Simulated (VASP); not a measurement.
# Si7Ge9 (P1) in VASP: further runs

One crystal, Si7Ge9, is run at these levels: PBEsol; tasks: relaxation of cell and atoms.

Program: VASP 6.6.1. These are calculated values, not measurements. Logs are shortened: lines on timing, memory, paths and dates and some standing lists are left out, and cuts for length are marked.

## 1. The crystal as given

The typed cell holds 16 atoms: a = 7.859 Å, b = 7.859 Å, c = 7.859 Å, α = 60.00°, β = 60.00°, γ = 60.00°.

The cell was built by a generator and needn't be a form met in nature.

## 2. Relaxation of cell and atoms, PBEsol

Contents of INCAR:

```
  ALGO = Normal
  EDIFF = 1E-6
  EDIFFG = -0.01
  ENCUT = 600
  GGA = PS
  IBRION = 2
  ISIF = 3
  ISMEAR = 0
  LASPH = T
  LCHARG = F
  LREAL = F
  LUSENCCL = F
  LWAVE = F
  NELM = 80
  NSW = 90
  PREC = Accurate
  SIGMA = 0.03
```

Contents of KPOINTS:

```
k-points
0
Gamma
  6 6 6
```

Contents of POSCAR:

```
Si7Ge9
1.0
    0.0000000000      5.5568887500      5.5568887500
    5.5568887500      0.0000000000      5.5568887500
    5.5568887500      5.5568887500      0.0000000000
Si Ge
7 9
Direct
    0.3750000000      0.3750000000      0.3750000000
    0.3750000000      0.8750000000      0.8750000000
    0.8750000000      0.8750000000      0.3750000000
    0.2500000000      0.7500000000      0.2500000000
    0.7500000000      0.2500000000      0.7500000000
    0.7500000000      0.7500000000      0.2500000000
    0.7500000000      0.7500000000      0.7500000000
    0.3750000000      0.3750000000      0.8750000000
    0.3750000000      0.8750000000      0.3750000000
    0.8750000000      0.3750000000      0.3750000000
    0.8750000000      0.3750000000      0.8750000000
    0.8750000000      0.8750000000      0.8750000000
    0.2500000000      0.2500000000      0.2500000000
    0.2500000000      0.2500000000      0.7500000000
    0.2500000000      0.7500000000      0.7500000000
    0.7500000000      0.2500000000      0.2500000000
```

Potentials or basis: VASP PAW PBE potentials, release 64 (Si, Ge_d).

Started as:

```bash
$ cat potpaw_PBE.64/Si/POTCAR potpaw_PBE.64/Ge_d/POTCAR > POTCAR
$ mpirun -np 1 vasp_std > vasp.out
```

OUTCAR:

```text
EDIFF = 1E-6
   EDIFFG = -0.01
   ENCUT = 600
   GGA = PS
   IBRION = 2
   ISIF = 3
   ISMEAR = 0
   LASPH = T
   LREAL = F
   NELM = 80
   NSW = 90
   PREC = Accurate

 ion  position               nearest neighbor table
   1  0.375  0.375  0.375-  13 2.41   4 2.41  14 2.41  16 2.41
   2  0.375  0.875  0.875-  15 2.41   7 2.41  14 2.41   4 2.41
   3  0.875  0.875  0.375-   6 2.41   4 2.41   7 2.41  16 2.41
   4  0.250  0.750  0.250-   9 2.41   2 2.41   3 2.41   1 2.41
   5  0.750  0.250  0.750-  11 2.41  10 2.41   8 2.41  12 2.41
   6  0.750  0.750  0.250-   3 2.41   9 2.41  10 2.41  12 2.41
[... 8 lines left out ...]
  15  0.250  0.750  0.750-   2 2.41   8 2.41   9 2.41  12 2.41
  16  0.750  0.250  0.250-  10 2.41   3 2.41   1 2.41  11 2.41

  LATTYP: Found a face centered cubic cell.
 ALAT       =    11.1137775000

  Lattice vectors:

 A1 = (   0.0000000000,   5.5568887500,   5.5568887500)
 A2 = (   5.5568887500,   0.0000000000,   5.5568887500)
 A3 = (   5.5568887500,   5.5568887500,   0.0000000000)

Analysis of symmetry for initial positions (statically):
=====================================================================
 Subroutine PRICEL returns:
 Original cell was already a primitive cell.

 Routine SETGRP: Setting up the symmetry group for a
 face centered cubic supercell.

 Subroutine GETGRP returns: Found  1 space group operations
 (whereof  1 operations were pure point group operations)
 out of a pool of 48 trial point group operations.

The static configuration has the point symmetry C_1 .

Analysis of symmetry for dynamics (positions and initial velocities):
=====================================================================
 Subroutine PRICEL returns:
 Original cell was already a primitive cell.

 Routine SETGRP: Setting up the symmetry group for a
 face centered cubic supercell.

 Subroutine GETGRP returns: Found  1 space group operations
 (whereof  1 operations were pure point group operations)
 out of a pool of 48 trial point group operations.

The dynamic configuration has the point symmetry C_1 .

 Subroutine INISYM returns: Found  1 space group operations
 (whereof  1 operations are pure point group operations),
 and found     1 'primitive' translations

----------------------------------------------------------------------------------------

                                     Primitive cell

  volume of cell :     343.1825

  direct lattice vectors                    reciprocal lattice vectors
     0.000000000  5.556888750  5.556888750    -0.089978407  0.089978407  0.089978407
     5.556888750  0.000000000  5.556888750     0.089978407 -0.089978407  0.089978407
     5.556888750  5.556888750  0.000000000     0.089978407  0.089978407 -0.089978407

  length of vectors
     7.858627435  7.858627435  7.858627435     0.155847173  0.155847173  0.155847173

  position of ions in fractional coordinates (direct lattice)
     0.375000000  0.375000000  0.375000000
     0.375000000  0.875000000  0.875000000
     0.875000000  0.875000000  0.375000000
     0.250000000  0.750000000  0.250000000
     0.750000000  0.250000000  0.750000000
     0.750000000  0.750000000  0.250000000
[... 8 lines left out ...]
     0.250000000  0.750000000  0.750000000
     0.750000000  0.250000000  0.250000000

  ion indices of the primitive-cell ions
   primitive index   ion index
                 1           1
                 2           2
                 3           3
                 4           4
                 5           5
                 6           6
[... 8 lines left out ...]
                15          15
                16          16

----------------------------------------------------------------------------------------

 KPOINTS: k-points

Automatic generation of k-mesh.
 Grid dimensions read from file:
 generate k-points for:    6    6    6

 Generating k-lattice:

  Cartesian coordinates                     Fractional coordinates (reciprocal lattice)
    -0.014996401  0.014996401  0.014996401     0.166666667  0.000000000  0.000000000
     0.014996401 -0.014996401  0.014996401     0.000000000  0.166666667  0.000000000
     0.014996401  0.014996401 -0.014996401     0.000000000  0.000000000  0.166666667

  Length of vectors
     0.025974529  0.025974529  0.025974529

  Shift w.r.t. Gamma in fractional coordinates (k-lattice)
     0.000000000  0.000000000  0.000000000

 Subroutine IBZKPT returns following result:
 ===========================================

 Found    112 irreducible k-points:

 Following reciprocal coordinates:
            Coordinates               Weight
  0.000000  0.000000  0.000000      1.000000
  0.166667  0.000000  0.000000      2.000000
  0.000000  0.166667  0.000000      2.000000
  0.000000  0.000000  0.166667      2.000000
  0.166667  0.166667  0.166667      2.000000
  0.333333  0.000000  0.000000      2.000000
[... 16 lines left out ...]
  0.166667 -0.166667 -0.166667      2.000000
  0.333333  0.333333  0.166667      2.000000
 [... further k-points ...]
   k-points           NKPTS =    112   k-points in BZ     NKDIM =    112   number of bands    NBANDS=     92
   number of dos      NEDOS =    301   number of ions     NIONS =     16
   total plane-waves  NPLWV = 262144
   dimension x,y,z NGX =    64 NGY =   64 NGZ =   64
   dimension x,y,z NGXF=   128 NGYF=  128 NGZF=  128
   ions per type =               7   9
   NGX,Y,Z   is equivalent  to a cutoff of  13.54, 13.54, 13.54 a.u.
   NGXF,Y,Z  is equivalent  to a cutoff of  27.08, 27.08, 27.08 a.u.
 SYSTEM =  unknown system
   PREC   = accura    normal or accurate (medium, high low for compatibility)
   ISTART =      0    job   : 0-new  1-cont  2-samecut
   ICHARG =      2    charge: 1-file 2-atom 10-const
   ISPIN  =      1    spin polarized calculation?
   LNONCOLLINEAR =      F non collinear calculations
   LSORBIT =      F    spin-orbit coupling
   LASPH  =      T    aspherical Exc in radial PAW
   ENCUT  =  600.0 eV  44.10 Ry    6.64 a.u.  15.70 15.70 15.70*2*pi/ulx,y,z
   NELM   =     80;   NELMIN=  2; NELMDL= -5     # of ELM steps
   EDIFF  = 0.1E-05   stopping-criterion for ELM
   LREAL  =      F    real-space projection
   EDIFFG = -.1E-01   stopping-criterion for IOM
   NSW    =     90    number of steps for IOM
   IBRION =      2    ionic relax: 0-MD 1-quasi-New 2-CG
   NFREE  =      1    steps in history (QN), initial steepest desc. (CG)
   ISIF   =      3    stress and relaxation
   ISYM   =      2    0-nonsym 1-usesym 2-fastsym
   POTIM  = 0.5000    time-step for ionic-motion
   TEBEG  =    0.0;   TEEND  =   0.0 temperature during run
   PSTRESS=    0.0 pullay stress
   NELECT =     154.0000    total number of electrons
   NUPDOWN=      -1.0000    fix difference up-down
   EMIN   =  10.00;   EMAX   =-10.00  energy-range for DOS
   EFERMI =   0.00;   METHOD = LEGACY
   ISMEAR =     0;   SIGMA  =   0.03  broadening in eV -4-tet -1-fermi 0-gaus
   EFERMI_NEDOS =   21; number of points for ismear=-14 and -15
   IALGO  =     38    algorithm
   IMIX   =      4    mixing-type and parameters
     AMIX     =   0.40;   BMIX     =  1.00
     AMIX_MAG =   1.60;   BMIX_MAG =  1.00
  volume/ion in A,a.u.               =      21.45       144.74
  Fermi-wavevector in a.u.,A,eV,Ry     =   1.253353  2.368494 21.373304  1.570893
  Thomas-Fermi vector in A             =   2.387210
   LORBIT       =      0    0 simple, 1 ext, 2 COOP (PROOUT), +10 PAW based schemes
   GGA     = PS    functional components
   LHFCALC =     F    Hartree Fock is set to
   AEXX    =    0.0000 exact exchange contribution
   IVDW    =     0    specifies the selected vdW correction
   LEPSILON=     F    determine dielectric tensor
   LRPA    =     F    only Hartree local field effects (RPA)
 conjugate gradient relaxation of ions
 non-spin polarized calculation
 Gauss-broadening in eV      SIGMA  =   0.03
  energy-cutoff  :      600.00
  volume of cell :      343.18
 maximum number of plane-waves:     11575
   NGX = 31   NGY = 31   NGZ = 31

--------------------------------------- Ionic step        1  -------------------------------------------

 number of electron     153.9999901 magnetization

 Free energy of the ion-electron system (eV)
  ---------------------------------------------------
  ext. energy  EPLUGINS =         0.00000000
  ---------------------------------------------------
  free energy    TOTEN  =       -84.37228117 eV

  energy without entropy =      -84.37228117  energy(sigma->0) =      -84.37228117

------------------------ aborting loop because EDIFF is reached ----------------------------------------

  FORCE on cell =-STRESS in cart. coord.  units (eV):
  Direction    XX          YY          ZZ          XY          YZ          ZX
  --------------------------------------------------------------------------------------
  -------------------------------------------------------------------------------------
  Total        0.2652505      0.2648462      0.2708991     -0.0001799     -0.0021474     -0.0721172
  in kB        1.2383453      1.2364574      1.2647163     -0.0008397     -0.0100253     -0.3366857
  external PRESSURE =       1.2465063 kB  Pullay stress =       0.0000000 kB
[... 335 lines left out ...]
  energy  without entropy=      -84.4715659387  energy(sigma->0) =      -84.47156594

--------------------------------------- Ionic step        8  -------------------------------------------

 number of electron     154.0000038 magnetization

 Free energy of the ion-electron system (eV)
  ---------------------------------------------------
  ext. energy  EPLUGINS =         0.00000000
  ---------------------------------------------------
  free energy    TOTEN  =       -84.47177515 eV

  energy without entropy =      -84.47177515  energy(sigma->0) =      -84.47177515

 E-fermi :   5.4035     XC(G=0):  -9.9039

 val. band max:        5.2589384549   @ k =   0.0000   0.0000   0.0000
 cond. band min:       5.5965206391   @ k =   0.0000   0.0000   0.0000
 fundamental gap:      0.3375821841
 Fermi energy:         5.4034614876

 k-point     1 :       0.0000    0.0000    0.0000
  band No.  band energies     occupation
      1     -19.2970      2.00000
      2     -19.2901      2.00000
      3     -19.2817      2.00000
      4     -19.2693      2.00000
      5     -19.2620      2.00000
      6     -19.2503      2.00000
[... 2197 lines left out ...]
     88       7.8514      0.00000
     89       7.8809      0.00000

 [... further k-points ...]

 [bands above 89 left out]

------------------------ aborting loop because EDIFF is reached ----------------------------------------

  FORCE on cell =-STRESS in cart. coord.  units (eV):
  Direction    XX          YY          ZZ          XY          YZ          ZX
  --------------------------------------------------------------------------------------
  -------------------------------------------------------------------------------------
  Total       -0.0481242     -0.0485325     -0.0478242     -0.0007314     -0.0004632      0.0030303
  in kB       -0.2244182     -0.2263226     -0.2230194     -0.0034107     -0.0021598      0.0141310
  external PRESSURE =      -0.2245867 kB  Pullay stress =       0.0000000 kB
[... 31 lines left out ...]
  FREE ENERGIE OF THE ION-ELECTRON SYSTEM (eV)
  ---------------------------------------------------
  free  energy   TOTEN  =       -84.4717751541 eV

  energy  without entropy=      -84.4717751541  energy(sigma->0) =      -84.47177515

 reached required accuracy - stopping structural energy minimisation
```

Run time: 2.4 h. Hardware: 1 × NVIDIA H100 80GB with 1 thread of AMD EPYC 7R13 (Zen 3), shared host; peak memory 3.5 GiB.

Results:

```yaml
Free_energy: -84.4718 eV
Relaxed_volume: 21.47 Å³/atom
Relaxed_cell: a = 7.862 Å, b = 7.862 Å, c = 7.861 Å, α = 60.00°, β = 60.00°, γ = 60.00°
Space_group_after_relaxing_to_0.05_Å: P1 (No. 1)
Energy_gained_by_relaxing: 6.2 meV/atom
Ionic_steps: 8
Pressure_after_relaxing: 0.0 GPa
Largest_force_after_relaxing: 0.005 eV/Å
Band_gap_on_the_k_mesh: 0.34 eV, direct
```

Forces in eV/Å, atoms in the order of the input:
```
Si  -0.003  0.002 -0.001
Si   0.000 -0.004 -0.002
Si   0.002  0.000  0.004
Si   0.004 -0.001  0.001
Si   0.001  0.001  0.000
Si  -0.001 -0.002 -0.001
Si  -0.001  0.004  0.001
Ge   0.001  0.000  0.001
Ge   0.000 -0.001 -0.001
Ge   0.000  0.000 -0.001
Ge   0.001 -0.001  0.000
Ge  -0.001 -0.001 -0.001
Ge   0.000  0.000  0.001
Ge   0.000  0.000 -0.001
Ge  -0.001  0.001  0.000
Ge  -0.001  0.000 -0.001
```

Step by step:
| step | energy change (eV) | largest force (eV/Å) | pressure (GPa) | volume (Å³) |
| --- | --- | --- | --- | --- |
| 1 | 0.0000 | 0.5204 | 0.12 | 343.18 |
| 2 | -0.0914 | 0.1488 | -0.10 | 344.01 |
| 3 | -0.0983 | 0.0506 | -0.16 | 344.31 |
| 4 | -0.0983 | 0.0546 | -0.19 | 344.33 |
| 5 | -0.0991 | 0.0280 | 0.03 | 342.96 |
| 6 | -0.0993 | 0.0343 | 0.07 | 343.33 |
| 7 | -0.0993 | 0.0365 | 0.05 | 343.42 |
| 8 | -0.0995 | 0.0047 | -0.02 | 343.57 |

Final structure:
```
Si Ge
1.0
     0.00046    5.55890    5.55920
     5.55935   -0.00002    5.55967
     5.55884    5.55886    0.00049
Si Ge
7 9
Cartesian
  4.1846 4.1547 4.1859
  9.7276 6.9794 6.9503
  6.9347 6.9629 9.7129
  5.5436 2.7646 5.5445
  5.5590 8.3396 5.5603
  5.5756 5.5740 8.3548
  8.3388 8.3074 8.3389
  6.9326 6.9642 4.1866
  6.9159 4.1703 6.9497
  4.2028 6.9473 6.9493
  6.9503 9.6952 6.9497
  9.7451 9.7120 9.7125
  2.7963 2.7970 2.7957
  5.5256 5.5581 2.7794
  8.3558 5.5746 5.5774
  2.7795 5.5583 5.5263
```

Levels at points of the mesh, in eV from the valence-band top:
| k point | band 73 | band 74 | band 75 | band 76 | band 77 | band 78 | band 79 | band 80 | band 81 | band 82 |
| --- | --- | --- | --- | --- | --- | --- | --- | --- | --- | --- |
| (0.00, 0.00, 0.00) | -1.26 | -1.18 | -0.04 | -0.03 | 0.00 | 0.34 | 0.39 | 0.43 | 0.47 | 0.61 |
| (0.50, 0.00, 0.00) | -2.30 | -0.90 | -0.88 | -0.81 | -0.78 | 1.12 | 1.18 | 1.20 | 1.25 | 1.33 |
| (0.00, 0.50, 0.00) | -2.18 | -0.97 | -0.94 | -0.74 | -0.74 | 1.13 | 1.14 | 1.18 | 1.23 | 1.34 |
| (0.00, 0.00, 0.50) | -2.24 | -0.89 | -0.87 | -0.81 | -0.81 | 1.10 | 1.17 | 1.20 | 1.22 | 1.34 |
| (0.50, 0.50, 0.50) | -2.22 | -0.97 | -0.94 | -0.74 | -0.72 | 1.14 | 1.14 | 1.19 | 1.23 | 1.33 |
| (0.50, 0.50, 0.00) | -1.98 | -1.52 | -1.45 | -1.41 | -1.36 | 0.88 | 0.98 | 2.00 | 2.08 | 2.16 |
| (0.00, 0.50, 0.50) | -1.94 | -1.57 | -1.46 | -1.41 | -1.31 | 0.84 | 1.02 | 1.98 | 2.12 | 2.14 |
| (0.50, 0.00, 0.50) | -1.91 | -1.53 | -1.47 | -1.42 | -1.33 | 0.82 | 1.05 | 1.99 | 2.07 | 2.17 |

Caveat: the PAW data sets were made with another functional, which shifts forces and pressure a little. A hybrid or GW would open this gap; PBEsol tends to underestimate it.

## 3. Relaxation of cell and atoms, PBEsol

Edit INCAR of step 2 so:

```diff
@@ -1,4 +1,4 @@
   ALGO = Normal
-  EDIFF = 1E-6
-  EDIFFG = -0.01
+  EDIFF = 1E-7
+  EDIFFG = -0.005
   ENCUT = 600
```

KPOINTS is that of step 2.

Contents of POSCAR:

```
Si7Ge9                                  
1.0
    0.0004574307      5.5588955748      5.5591966393
    5.5593526310     -0.0000180348      5.5596720214
    5.5588423058      5.5588606792      0.0004922327
  Si              Ge            
     7     9
Direct
     0.3737900264480531    0.3791179731246048    0.3736068723365962
     0.3779016207087749    0.8721814404868033    0.8776378908606731
     0.8761385579143367    0.8709223399963382    0.3764413295318281
     0.2487203134957690    0.7485571907378628    0.2486186561605277
     0.7501969444474295    0.2499134669383456    0.7500342476433165
     0.7513101779103022    0.7514781548151745    0.2514043903280281
     0.7471930977768981    0.7527024575022464    0.7472551490226461
     0.3793739914375234    0.3736190819787513    0.8734404697080228
     0.3781042895262828    0.8719161990991340    0.3720978416725245
     0.8718956656036602    0.3780875215612907    0.3778667489520420
     0.8719618966566359    0.3780626414229287    0.8721392371709915
     0.8705625014981709    0.8763821689150614    0.8765552452982378
     0.2515108965260384    0.2513471746230094    0.2516447686137595
     0.2528786841742110    0.2469938322001705    0.7469909031276962
     0.2514530451482840    0.7516824714214572    0.7513776553670584
     0.7470082907276295    0.2470358851768211    0.2528885942060515
```

Potentials or basis: VASP PAW PBE potentials, release 64 (Si, Ge_d).

Started as:

```bash
$ cat potpaw_PBE.64/Si/POTCAR potpaw_PBE.64/Ge_d/POTCAR > POTCAR
$ mpirun -np 1 vasp_std > vasp.out
```

Wall time 20 min (1 × NVIDIA H100 80GB with 1 thread of AMD EPYC 7R13 (Zen 3), shared host); peak memory 3.5 GiB.

It converged, with:

| Property | Result |
| --- | --- |
| Free energy | -84.4718 eV |
| Pressure after relaxing | 0.0 GPa |
| Largest force after relaxing | 0.005 eV/Å |
| Band gap on the k mesh | 0.34 eV, direct |

Forces on the atoms (eV/Å):
```
Si  -0.003  0.002 -0.001
Si   0.000 -0.004 -0.001
Si   0.002  0.000  0.004
Si   0.005 -0.001  0.001
Si   0.001  0.001  0.001
Si  -0.001 -0.002 -0.001
Si  -0.001  0.004  0.001
Ge   0.002 -0.002  0.000
Ge   0.000 -0.001 -0.002
Ge  -0.002 -0.003  0.000
Ge   0.003  0.001  0.001
Ge  -0.003  0.000 -0.002
Ge   0.000  0.001 -0.001
Ge   0.000  0.000 -0.002
Ge   0.000  0.000  0.001
Ge  -0.002  0.002  0.000
```

Final structure:
```xyz
16
Lattice="0.0005 5.5589 5.5592 5.5594 0.0000 5.5597 5.5588 5.5589 0.0005" Properties=species:S:1:pos:R:3 pbc="T T T"
Si    4.1846    4.1547    4.1859
Si    9.7276    6.9794    6.9503
Si    6.9347    6.9629    9.7129
Si    5.5436    2.7646    5.5445
Si    5.5590    8.3396    5.5603
Si    5.5756    5.5740    8.3548
Si    8.3388    8.3074    8.3389
Ge    6.9326    6.9642    4.1866
Ge    6.9159    4.1703    6.9497
Ge    4.2028    6.9473    6.9493
Ge    6.9503    9.6952    6.9497
Ge    9.7451    9.7120    9.7125
Ge    2.7963    2.7970    2.7957
Ge    5.5256    5.5581    2.7794
Ge    8.3558    5.5746    5.5774
Ge    2.7795    5.5583    5.5263
```

Levels at points of the mesh, in eV from the valence-band top:
```
           k point  band 73  band 74  band 75  band 76  band 77  band 78  band 79  band 80  band 81  band 82
(0.00, 0.00, 0.00)    -1.26    -1.18    -0.04    -0.03     0.00     0.34     0.39     0.43     0.47     0.61
(0.50, 0.00, 0.00)    -2.30    -0.90    -0.88    -0.81    -0.78     1.12     1.18     1.20     1.25     1.33
(0.00, 0.00, 0.50)    -2.24    -0.89    -0.87    -0.81    -0.81     1.10     1.17     1.20     1.21     1.34
(0.00, 0.50, 0.00)    -2.18    -0.97    -0.94    -0.74    -0.74     1.13     1.14     1.18     1.23     1.34
(0.50, 0.50, 0.50)    -2.22    -0.97    -0.94    -0.74    -0.72     1.14     1.14     1.18     1.23     1.33
(0.50, 0.50, 0.00)    -1.98    -1.52    -1.45    -1.41    -1.36     0.88     0.98     2.00     2.08     2.16
(0.50, 0.00, 0.50)    -1.91    -1.53    -1.47    -1.42    -1.33     0.82     1.05     1.99     2.07     2.17
(0.00, 0.50, 0.50)    -1.94    -1.57    -1.46    -1.41    -1.31     0.84     1.02     1.98     2.12     2.14
```

Caveat: the relaxation stopped at its first step, so nothing moved; the PAW data sets were made with another functional, which shifts forces and pressure a little.
